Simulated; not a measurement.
input.yaml

```yaml
crystal:
  lattice:
    - [4.615680806, 0.0, 0.0]
    - [-2.307840403, 3.9972968338, 0.0]
    - [0.0, 0.0, 2.8497571289]
  atoms:
    - { symbol: Ti, position: [1.0, 0.0, 0.0] }
    - { symbol: Ti, position: [0.3333333333, 0.6666666667, 0.5] }
    - { symbol: Ti, position: [0.6666666667, 0.3333333333, 0.5] }
hamiltonian:
  xc: revpbe
  pseudopotentials:
    kind: paw
    paw:
      Ti: "pseudopotentials/Ti.paw"
basis:
  ecutwfc: 420
  fft_grid_basis: typed
kpoints:
  mp_grid: { grid: [11, 11, 15], shift: [0, 0, 0] }
magnetization:
  spin_polarized: false
scf:
  occupations: { method: fermi_dirac, width: 0.1 }
output:
  write_density: true
  write_potential: true
  elf: true
  volumetric_format: npy
```

Output

```
Engine: dft, x86_64-unknown-linux-gnu
Pseudopotentials: kind: paw
Pseudopotential: Ti, paw, valence charge 12, recommended cutoff 420 eV (normal) 
Functional definition: revPBE
  parameter kappa = 1.245
  parameter beta = 0.06672455060314922
  exchange = pbe_x(kappa = kappa, mu = beta*pi^2/3)
  correlation = pbe_c(beta = beta)
Crystal: 3 atoms, lattice volume = 52.579 Å³
Basis set: ecut = 420 eV, 1011 PW (Γ)
Bands: 22, of which v1, the nominal top of the filled ones, is band 18 counted from 1 (17 counted from 0)
Symmetry: 24 space group operations
Space group: P6/mmm (ITA 191), of the structure as read, at distance tolerance 3.7e-5 Å
k-points: 128 of 1815
Non-local potential: Ti, projectors of the file, l = 0: 3, l = 1: 2, l = 2: 3, l = 3: 1
PAW form: soft (Blöchl's): semilocal exchange-correlation on the pseudo side does not see the compensation charge
PAW frozen core: Ti, regenerated for the run's functional, and the local potential with it (the file was generated under x = pbe(κ = 0.804, μ = 0.2195149727645171), c = pbe(β = 0.06672455060314922))
PAW one-centre angular grid: Ti, 590 points (default); XC on 64 Gauss nodes
Initial density: superposition of atomic densities (neutral atoms: chi_scale 0, normalization atom), corrected by the library's trained network
Initial wavefunctions: pseudopotential atomic-orbital guess
Functional: x = revpbe(κ = 1.245, μ = 0.2195149727645171), c = pbe(β = 0.06672455060314922)
SCF iter   1: F=—  HF=-7508.426570 eV  |F-HF|=—  |Δ(HF+E_count)|=         —  Δρ=9.77e-3  dr2=6.45e-2  ethr=1.77e-3  ⟨swp⟩=3.8  Hψ=9341  notcnv=0
SCF iter   2: F=—  HF=-7508.421061 eV  |F-HF|=—  |Δ(HF+E_count)|=   5.51e-3  Δρ=5.95e-3  dr2=2.82e-2  ethr=1.79e-4  ⟨swp⟩=1.0  Hψ=3840  notcnv=0
SCF iter   3: F=—  HF=-7508.418529 eV  |F-HF|=—  |Δ(HF+E_count)|=   2.53e-3  Δρ=6.45e-4  dr2=4.06e-4  ethr=7.84e-5  ⟨swp⟩=2.0  Hψ=3350  notcnv=0
SCF iter   4: F=—  HF=-7508.418529 eV  |F-HF|=—  |Δ(HF+E_count)|=   5.36e-7  Δρ=2.30e-4  dr2=6.01e-5  ethr=1.13e-6  ⟨swp⟩=2.0  Hψ=3540  notcnv=0
SCF iter   5: F=—  HF=-7508.418522 eV  |F-HF|=—  |Δ(HF+E_count)|=   7.45e-6  Δρ=7.84e-5  dr2=4.85e-6  ethr=1.67e-7  ⟨swp⟩=1.5  Hψ=2888  notcnv=0
SCF iter   6: F=—  HF=-7508.418521 eV  |F-HF|=—  |Δ(HF+E_count)|=   4.92e-7  Δρ=2.04e-5  dr2=3.72e-7  ethr=1.35e-8  ⟨swp⟩=1.6  Hψ=2932  notcnv=0
SCF iter   7: F=-7508.418521 eV  HF=-7508.418521 eV  |F-HF|=5.27e-9  |Δ(HF+E_count)|=   2.59e-8  Δρ=2.59e-6  dr2=6.22e-9  ethr=2.78e-10  ⟨swp⟩=2.2  Hψ=5963  notcnv=0
SCF 1 converged in 7 iterations: F = -7508.418521 eV  dr2 = 6.22e-9
SCF converged after 7 iterations
Free energy (F): -7508.418521 eV
Harris-Foulkes:  -7508.418521 eV  (|F-HF|=5.27e-9)
Internal energy: -7508.312289 eV  (E = F + TS)
E sigma→0 (E₀):  -7508.365405 eV
Entropy (-TS):   -0.106232 eV (-35.411 meV/atom)
Fermi energy:    13.188451 eV
--- Per-component energies (eV) ---
  E_band       = -477.822961
  E_kinetic    = 816.534103
  E_local      = -2461.004492  (includes V_loc(G=0)·N_el)
  E_nonlocal   = 22.181669
  E_hartree    = 1010.861606
  E_xc         = -292.610571
  E_vxc        = -365.469962  (∫ρ·V_xc dr)
  E_paw        = -3151.860192  (= ΣΔE_a)
  E_vpaw       = -511.788007  (= ΣTr[D̂ρ^β])
  E_aug_tail   = 0.000413  (compensation charges beyond the density's cutoff)
  E_ewald      = -3452.301441
  E_core_change = -0.113384  (= ΣΔE_core)
  E_smearing   = -0.106232  (= −TS)
  E_closure    = 0.000000  (closes the sum)
  Σ components = -7508.418521   (vs F -7508.418521, Δ=0.00e0)
--- Band table (eV; the first three rows and the last of 128) ---
  k-point 0: bands = ["-43.7672", "-43.5272", "-43.3780", "-20.0338", "-20.0338", "-19.9374", "-19.9374", "-19.6778", "-19.4998", "-19.4263", "-19.3897", "-19.3897", "7.1638", "11.3340", "12.5039", "12.5039", "12.5828", "12.5828", "13.1758", "13.8814", "14.4828", "14.4828"]
  k-point 1: bands = ["-43.7645", "-43.5255", "-43.3759", "-20.0300", "-20.0300", "-19.9349", "-19.9349", "-19.6948", "-19.5204", "-19.4436", "-19.3899", "-19.3899", "7.2628", "11.4102", "12.4419", "12.4419", "12.5377", "12.5377", "13.3050", "13.9647", "14.4458", "14.4458"]
  k-point 2: bands = ["-43.7571", "-43.5206", "-43.3701", "-20.0190", "-20.0190", "-19.9280", "-19.9280", "-19.7426", "-19.5785", "-19.4922", "-19.3907", "-19.3907", "7.5534", "11.6181", "12.2685", "12.2685", "12.4131", "12.4131", "13.6834", "14.2127", "14.3866", "14.3866"]
  k-point 127: bands = ["-43.7057", "-43.4176", "-43.4013", "-20.1648", "-20.0513", "-20.0192", "-19.8290", "-19.8061", "-19.7902", "-19.6701", "-19.6084", "-19.3330", "10.6695", "11.5977", "11.8862", "12.0832", "12.2381", "12.3244", "13.5838", "13.8700", "14.0708", "14.2138"]
```

The run behind this (3 atoms in its input) needed 2.5 s on 2 threads (processor not recorded). The program was a development build.
